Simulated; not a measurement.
## Relaxing CsSn

Level of theory: DFT PBE, scalar-relativistic, plane waves, PAW. Cutoff 420 eV, Γ-centred k mesh, Gaussian smearing, no spin polarisation in the final step.

CsSn was placed on the CuPt (L1_1) structure type (R-3m, No. 166), with Cs in place of Cu, Sn in place of Pt, at a guessed volume.

```
Cs Sn
1.0
     1.84271    1.06389    5.86936
    -1.84271    1.06389    5.86936
     0.00000   -2.12777    5.86936
Cs Sn
1 1
Cartesian
  0.0000 0.0000 0.0000
  0.0000 0.0000 8.8040
```

Cell and atoms relax at zero pressure; the relaxation can't lower the symmetry of the start. After a coarse first stage the cell is made exact in the group found at 0.06 Å.

Formation energies are uncorrected and refer to the elements' standard structures at the same level.

Which crystal results?

It keeps R-3m (No. 166). The result has the CuPt (L1_1) structure. Conventional cell: a = 3.816 Å, c = 19.620 Å. Cs has 6 Cs at 3.82 Å and 6 Sn at 3.94 Å; Sn has 6 Sn at 3.82 Å and 6 Cs at 3.94 Å.

```
Cs Sn
1.0
     1.90804    1.10161    6.53987
    -1.90804    1.10161    6.53987
     0.00000   -2.20322    6.53987
Cs Sn
1 1
Direct
  0.00000 0.00000 0.00000
  0.50000 0.50000 0.50000
```

What are its volume, energy, density and gap?

The volume per atom is 41.24 Å³, the density is 5.07 g/cm³ and the energy over the elements is 0.19 eV/atom. The gap on the 18×18×18 mesh is 0 eV (a metal).

The final run used a 18×18×18 mesh on its 2-atom cell and 0.10 eV smearing. The k mesh leaves about 4 meV/atom of noise in metals. A structure relaxed within its symmetry needn't be a true minimum.

Cost: 3 runs of about 3.6 core-minutes in all, on Arm Neoverse V2 (shared hosts).